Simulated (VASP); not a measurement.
# CeO (R-3m) in VASP: notebook

One crystal, CeO, is run at these levels: LDA; tasks: single point.

Everything below comes from runs of VASP 6.6.1. Logs are shortened: lines on timing, memory, paths and dates and some standing lists are left out, and cuts for length are marked.

## 1. The crystal as given

Symmetry: R-3m, No. 166, trigonal system. The conventional cell has a = 2.464 Å, b = 2.464 Å, c = 11.791 Å, α = 90.00°, β = 90.00°, γ = 120.00°. Ce (site symmetry -3m) is surrounded by 6 O at 2.43 Å and 6 Ce at 2.46 Å. Around O (site symmetry -3m) lie 6 Ce at 2.43 Å and 6 O at 2.46 Å.

The cell comes from a database or a generator and needn't be the stable form of this composition.

## 2. Single point, LDA, collinear spin, antiferromagnetic start

Contents of INCAR:

```
SYSTEM = CeO
PREC = Accurate ; ENCUT = 520
EDIFF = 1E-7 ; ISMEAR = 0
SIGMA = 0.05 ; LREAL = .False.
LASPH = .True. ; NELM = 120
ALGO = Normal ; ISIF = 2
LWAVE = .False. ; LCHARG = .True.
ISPIN = 2 ; MAGMOM = 1 -1 0 0
LORBIT = 11 ; LMAXMIX = 6
LELF = .True. ; LVHAR = .True.
NBANDS = 30
```

Contents of KPOINTS:

```
Automatic mesh
0
Gamma
  5 8 9
  0 0 0
```

Contents of POSCAR:

```
CeO
1.0
    0.0000000000      1.4224239000      7.8607844000
   -2.4637104600      0.0000000000      0.0000000000
    0.0000000000     -1.4224239000      3.9303922000
Ce O
2 2
Direct
    0.5000000000      0.0000000000      0.5000000000
    0.0000000000      0.5000000000      0.5000000000
    0.0000000000      0.0000000000      0.0000000000
    0.5000000000      0.5000000000      0.0000000000
```

Potentials or basis: VASP PAW LDA potentials, release 64 (Ce, O).

Run with:

```
$ cat potpaw_LDA.64/Ce/POTCAR potpaw_LDA.64/O/POTCAR > POTCAR
$ mpirun -np 1 vasp_std > vasp.out
```

OUTCAR:

```text
SYSTEM = CeO
   PREC = Accurate
   ENCUT = 520
   EDIFF = 1E-7
   ISMEAR = 0
   LREAL = .False.
   LASPH = .True.
   NELM = 120
   ISIF = 2
   ISPIN = 2
   LORBIT = 11

 ion  position               nearest neighbor table
   1  0.500  0.000  0.500-   4 2.43   4 2.43   4 2.43   4 2.43   3 2.43   3 2.43   2 2.46   2 2.46
                             2 2.46   2 2.46
   2  0.000  0.500  0.500-   3 2.43   3 2.43   3 2.43   3 2.43   4 2.43   4 2.43   1 2.46   1 2.46
                             1 2.46   1 2.46
   3  0.000  0.000  0.000-   2 2.43   2 2.43   2 2.43   2 2.43   1 2.43   1 2.43
   4  0.500  0.500  0.000-   1 2.43   1 2.43   1 2.43   1 2.43   2 2.43   2 2.43

  LATTYP: Found a simple monoclinic cell.
 ALAT       =     4.1798651410
 B/A-ratio  =     0.5894234328
 C/A-ratio  =     1.0209113347
 COS(beta)  =    -0.3403037782

  Lattice vectors:

 A1 = (   0.0000000000,  -1.4224239000,   3.9303922000)
 A2 = (   2.4637104600,   0.0000000000,   0.0000000000)
 A3 = (   0.0000000000,   4.2672717000,   0.0000000000)

Analysis of symmetry for initial positions (statically):
=====================================================================
 Subroutine PRICEL returns following result:

  LATTYP: Found a trigonal (rhomboedric) cell.
 ALAT       =     4.1798651403
 COS(alpha) =     0.8262900079

  Lattice vectors:

 A1 = (  -1.2318552300,   0.7112119500,   3.9303922000)
 A2 = (   0.0000000000,  -1.4224239000,   3.9303922000)
 A3 = (   1.2318552300,   0.7112119500,   3.9303922000)

   2 primitive cells build up your supercell.

 Routine SETGRP: Setting up the symmetry group for a
 simple monoclinic supercell.

 Subroutine GETGRP returns: Found  4 space group operations
 (whereof  4 operations were pure point group operations)
 out of a pool of  4 trial point group operations.

The static configuration has the point symmetry C_2h.

Analysis of symmetry for dynamics (positions and initial velocities):
=====================================================================
 Subroutine PRICEL returns following result:

  LATTYP: Found a trigonal (rhomboedric) cell.
 ALAT       =     4.1798651403
 COS(alpha) =     0.8262900079

  Lattice vectors:

 A1 = (  -1.2318552300,   0.7112119500,   3.9303922000)
 A2 = (   0.0000000000,  -1.4224239000,   3.9303922000)
 A3 = (   1.2318552300,   0.7112119500,   3.9303922000)

   2 primitive cells build up your supercell.

 Routine SETGRP: Setting up the symmetry group for a
 simple monoclinic supercell.

 Subroutine GETGRP returns: Found  4 space group operations
 (whereof  4 operations were pure point group operations)
 out of a pool of  4 trial point group operations.

The dynamic configuration has the point symmetry C_2h.

Analysis of structural, dynamic, and magnetic symmetry:
=====================================================================
 Subroutine PRICEL returns following result:

  LATTYP: Found a trigonal (rhomboedric) cell.
 ALAT       =     4.1798651403
 COS(alpha) =     0.8262900079

  Lattice vectors:

 A1 = (  -1.2318552300,   0.7112119500,   3.9303922000)
 A2 = (   0.0000000000,  -1.4224239000,   3.9303922000)
 A3 = (   1.2318552300,   0.7112119500,   3.9303922000)

   2 primitive cells build up your supercell.

 Routine SETGRP: Setting up the symmetry group for a
 simple monoclinic supercell.

 Subroutine GETGRP returns: Found  4 space group operations
 (whereof  4 operations were pure point group operations)
 out of a pool of  4 trial point group operations.

The overall configuration has the point symmetry C_2h.

 Subroutine INISYM returns: Found  4 space group operations
 (whereof  4 operations are pure point group operations),
 and found     2 'primitive' translations

----------------------------------------------------------------------------------------

                                     Primitive cell

  volume of cell :      20.6607

  direct lattice vectors                    reciprocal lattice vectors
    -1.231855230  0.711211950  3.930392200    -0.405891851  0.234341769  0.084809178
     0.000000000 -1.422423900  3.930392200     0.000000000 -0.468683538  0.084809178
     1.231855230  0.711211950  3.930392200     0.405891851  0.234341769  0.084809178

  length of vectors
     4.179865140  4.179865141  4.179865140     0.476294926  0.476294925  0.476294926

  position of ions in fractional coordinates (direct lattice)
     0.500000000  0.500000000  0.500000000
     0.000000000  0.000000000  0.000000000

  ion indices of the primitive-cell ions
   primitive index   ion index
                 1           1
                 2           3

----------------------------------------------------------------------------------------

 KPOINTS: Automatic mesh

Automatic generation of k-mesh.
 Grid dimensions read from file:
 generate k-points for:    5    8    9

 Generating k-lattice:

  Cartesian coordinates                     Fractional coordinates (reciprocal lattice)
     0.000000000  0.046868354  0.016961836     0.200000000  0.000000000  0.000000000
    -0.050736481  0.000000000  0.000000000     0.000000000  0.125000000  0.000000000
     0.000000000 -0.052075949  0.009423242     0.000000000  0.000000000  0.111111111

  Length of vectors
     0.049843219  0.050736481  0.052921658

  Shift w.r.t. Gamma in fractional coordinates (k-lattice)
     0.000000000  0.000000000  0.000000000

 Subroutine IBZKPT returns following result:
 ===========================================

 Found    115 irreducible k-points:

 Following reciprocal coordinates:
            Coordinates               Weight
  0.000000  0.000000  0.000000      1.000000
  0.200000  0.000000 -0.000000      2.000000
  0.400000  0.000000  0.000000      2.000000
  0.000000  0.125000  0.000000      2.000000
  0.200000  0.125000 -0.000000      4.000000
  0.400000  0.125000  0.000000      4.000000
[... 16 lines left out ...]
  0.400000  0.125000  0.111111      4.000000
 -0.400000  0.125000  0.111111      4.000000
 [... further k-points ...]
   k-points           NKPTS =    115   k-points in BZ     NKDIM =    115   number of bands    NBANDS=     30
   number of dos      NEDOS =    301   number of ions     NIONS =      4
   total plane-waves  NPLWV =  34560
   dimension x,y,z NGX =    60 NGY =   18 NGZ =   32
   dimension x,y,z NGXF=   120 NGYF=   36 NGZF=   64
   ions per type =               2   2
   NGX,Y,Z   is equivalent  to a cutoff of  12.49, 12.15, 12.73 a.u.
   NGXF,Y,Z  is equivalent  to a cutoff of  24.97, 24.29, 25.45 a.u.
 SYSTEM =  CeO
   PREC   = accura    normal or accurate (medium, high low for compatibility)
   ISTART =      0    job   : 0-new  1-cont  2-samecut
   ICHARG =      2    charge: 1-file 2-atom 10-const
   ISPIN  =      2    spin polarized calculation?
   LNONCOLLINEAR =      F non collinear calculations
   LSORBIT =      F    spin-orbit coupling
   LASPH  =      T    aspherical Exc in radial PAW
   ENCUT  =  520.0 eV  38.22 Ry    6.18 a.u.  14.85  4.58  7.77*2*pi/ulx,y,z
   NELM   =    120;   NELMIN=  2; NELMDL= -5     # of ELM steps
   EDIFF  = 0.1E-06   stopping-criterion for ELM
   LREAL  =      F    real-space projection
   EDIFFG = 0.1E-05   stopping-criterion for IOM
   NSW    =      0    number of steps for IOM
   IBRION =     -1    ionic relax: 0-MD 1-quasi-New 2-CG
   NFREE  =      0    steps in history (QN), initial steepest desc. (CG)
   ISIF   =      2    stress and relaxation
   ISYM   =      2    0-nonsym 1-usesym 2-fastsym
   POTIM  = 0.5000    time-step for ionic-motion
   TEBEG  =    0.0;   TEEND  =   0.0 temperature during run
   PSTRESS=    0.0 pullay stress
   NELECT =      36.0000    total number of electrons
   NUPDOWN=      -1.0000    fix difference up-down
   EMIN   =  10.00;   EMAX   =-10.00  energy-range for DOS
   EFERMI =   0.00;   METHOD = LEGACY
   ISMEAR =     0;   SIGMA  =   0.05  broadening in eV -4-tet -1-fermi 0-gaus
   EFERMI_NEDOS =   21; number of points for ismear=-14 and -15
   IALGO  =     38    algorithm
   IMIX   =      4    mixing-type and parameters
     AMIX     =   0.40;   BMIX     =  1.00
     AMIX_MAG =   1.60;   BMIX_MAG =  1.00
  volume/ion in A,a.u.               =      10.33        69.71
  Fermi-wavevector in a.u.,A,eV,Ry     =   1.563569  2.954717 33.262815  2.444748
  Thomas-Fermi vector in A             =   2.666321
   LORBIT       =     11    0 simple, 1 ext, 2 COOP (PROOUT), +10 PAW based schemes
   GGA     = CA    functional components
   LHFCALC =     F    Hartree Fock is set to
   AEXX    =    0.0000 exact exchange contribution
   IVDW    =     0    specifies the selected vdW correction
   LEPSILON=     F    determine dielectric tensor
   LRPA    =     F    only Hartree local field effects (RPA)
 spin polarized calculation
 Gauss-broadening in eV      SIGMA  =   0.05
  energy-cutoff  :      520.00
  volume of cell :       41.32
 maximum number of plane-waves:      1136
   NGX = 29   NGY =  9   NGZ = 15

 number of electron      36.0000003 magnetization      -0.0000000

 number of electron      36.0000003 magnetization       0.0000000

 Free energy of the ion-electron system (eV)
  ---------------------------------------------------
  ext. energy  EPLUGINS =         0.00000000
  ---------------------------------------------------
  free energy    TOTEN  =       -24.91499108 eV

  energy without entropy =      -24.90960908  energy(sigma->0) =      -24.91230008

 E-fermi :  13.3339     XC(G=0): -14.3600

 val. band max:       13.3324087378   @ k =  -0.4000   0.2500   0.3333
 cond. band min:      13.3339369923   @ k =  -0.0000   0.5000   0.3333
 fundamental gap:      0.0015282545
 Fermi energy:        13.3339161672

 spin component 1

 k-point     1 :       0.0000    0.0000    0.0000
  band No.  band energies     occupation
      1     -24.5207      1.00000
      2     -19.7399      1.00000
      3     -10.8484      1.00000
      4      -6.5419      1.00000
      5      -5.8995      1.00000
      6      -4.3047      1.00000
[... 22 lines left out ...]
     29      15.9504      0.00000
     30      15.9540      0.00000

 k-point     2 :       0.2000    0.0000   -0.0000
  band No.  band energies     occupation
      1     -24.2267      1.00000
      2     -20.5333      1.00000
      3      -9.4800      1.00000
      4      -6.7947      1.00000
      5      -5.1655      1.00000
      6      -5.1304      1.00000
[... 718 lines left out ...]
 k-point    24 :      -0.4000    0.1250    0.1111
  band No.  band energies     occupation
      1     -23.1432      1.00000
      2     -21.5934      1.00000
      3      -7.4042      1.00000
      4      -6.8602      1.00000
      5      -4.8665      1.00000
      6      -3.3581      1.00000
[... 22 lines left out ...]
     29      15.5202      0.00000
     30      15.7547      0.00000

 [... further k-points ...]

 spin component 2

 k-point     1 :       0.0000    0.0000    0.0000
  band No.  band energies     occupation
      1     -24.5207      1.00000
      2     -19.7399      1.00000
      3     -10.8484      1.00000
      4      -6.5419      1.00000
      5      -5.8995      1.00000
      6      -4.3047      1.00000
[... 22 lines left out ...]
     29      15.9504      0.00000
     30      15.9540      0.00000

 k-point     2 :       0.2000    0.0000   -0.0000
  band No.  band energies     occupation
      1     -24.2267      1.00000
      2     -20.5333      1.00000
      3      -9.4800      1.00000
      4      -6.7947      1.00000
      5      -5.1655      1.00000
      6      -5.1304      1.00000
[... 718 lines left out ...]
 k-point    24 :      -0.4000    0.1250    0.1111
  band No.  band energies     occupation
      1     -23.1432      1.00000
      2     -21.5934      1.00000
      3      -7.4042      1.00000
      4      -6.8602      1.00000
      5      -4.8665      1.00000
      6      -3.3581      1.00000
[... 22 lines left out ...]
     29      15.5202      0.00000
     30      15.7547      0.00000

 [... further k-points ...]

------------------------ aborting loop because EDIFF is reached ----------------------------------------

  FORCE on cell =-STRESS in cart. coord.  units (eV):
  Direction    XX          YY          ZZ          XY          YZ          ZX
  --------------------------------------------------------------------------------------
  -------------------------------------------------------------------------------------
  Total       50.4778033     50.4220120    -14.0541823      0.0000000      0.1746822      0.0000000
  in kB     1957.1998650   1955.0366418   -544.9294919      0.0000000      6.7730345      0.0000000
  external PRESSURE =    1122.4356716 kB  Pullay stress =       0.0000000 kB

 VOLUME and BASIS-vectors are now :
 -----------------------------------------------------------------------------
  energy-cutoff  :      520.00
  volume of cell :       41.32
      direct lattice vectors                 reciprocal lattice vectors
     0.000000000  1.422423900  7.860784400     0.000000000  0.234341769  0.084809178
    -2.463710460  0.000000000  0.000000000    -0.405891851  0.000000000  0.000000000
     0.000000000 -1.422423900  3.930392200     0.000000000 -0.468683538  0.084809178

 POSITION                                       TOTAL-FORCE (eV/Angst)
 -----------------------------------------------------------------------------------
      0.00000      0.00000      5.89559         0.000000      0.000000     -0.000000
     -1.23186     -0.71121      1.96520         0.000000     -0.000000      0.000000
      0.00000      0.00000      0.00000         0.000000      0.000000      0.000000
     -1.23186      0.71121      3.93039        -0.000000     -0.000000     -0.000000
 -----------------------------------------------------------------------------------
    total drift:                               -0.000000      0.000000      0.000000

  FREE ENERGIE OF THE ION-ELECTRON SYSTEM (eV)
  ---------------------------------------------------
  free  energy   TOTEN  =       -24.9149910847 eV

  energy  without entropy=      -24.9096090782  energy(sigma->0) =      -24.91230008

 total charge

# of ion       s       p       d       f       tot
--------------------------------------------------
    1        2.093   5.686   2.116   1.746  11.640
    2        2.093   5.686   2.116   1.746  11.640
    3        1.574   3.402   0.000   0.000   4.977
    4        1.574   3.402   0.000   0.000   4.977
--------------------------------------------------
tot          7.334  18.176   4.232   3.492  33.234

 magnetization (x)

# of ion       s       p       d       f       tot
--------------------------------------------------
    1        0.000  -0.000   0.000  -0.000  -0.000
    2       -0.000   0.000  -0.000   0.000   0.000
    3       -0.000  -0.000   0.000   0.000  -0.000
    4        0.000   0.000   0.000   0.000   0.000
--------------------------------------------------
tot          0.000   0.000   0.000   0.000   0.000
```

It took 10 min on 1 thread of Intel Xeon Platinum 8488C (Sapphire Rapids), shared host; peak memory 0.34 GiB.

Results:

- Free energy: -24.9150 eV
- Pressure: 112.2 GPa
- Band gap on the k mesh: none (metal or under the smearing width)
- Net moment: 0.00 μB per cell
- Valence electrons inside the program's atomic spheres: Ce 11.64; O 4.98

Levels at points of the mesh, in eV from the Fermi level:
Spin up:
| k point | band 14 | band 15 | band 16 | band 17 | band 18 | band 19 | band 20 | band 21 | band 22 | band 23 |
| --- | --- | --- | --- | --- | --- | --- | --- | --- | --- | --- |
| (0.00, 0.00, 0.00) | -2.64 | -1.51 | -1.09 | -0.79 | -0.72 | -0.72 | 0.19 | 0.47 | 1.32 | 1.59 |
| (0.00, 0.50, 0.00) | -5.91 | -2.44 | -2.44 | 0.24 | 0.24 | 0.46 | 0.46 | 1.04 | 1.04 | 1.09 |
Spin down:
| k point | band 15 | band 16 | band 17 | band 18 | band 19 | band 20 | band 21 | band 22 |
| --- | --- | --- | --- | --- | --- | --- | --- | --- |
| (0.00, 0.00, 0.00) | -1.51 | -1.09 | -0.79 | -0.72 | -0.72 | 0.19 | 0.47 | 1.32 |
| (0.00, 0.50, 0.00) | -2.44 | -2.44 | 0.24 | 0.24 | 0.46 | 0.46 | 1.04 | 1.04 |

Caveat: the magnetic or orbital state may not be the lowest; the pressure on the cell as given is tens of GPa; spin-orbit coupling is left out, which moves the levels of the heavy elements; without U or exact exchange the f levels are misplaced, which can close gaps and shift moments and volumes.

(Part 1 of 2 ends here.)
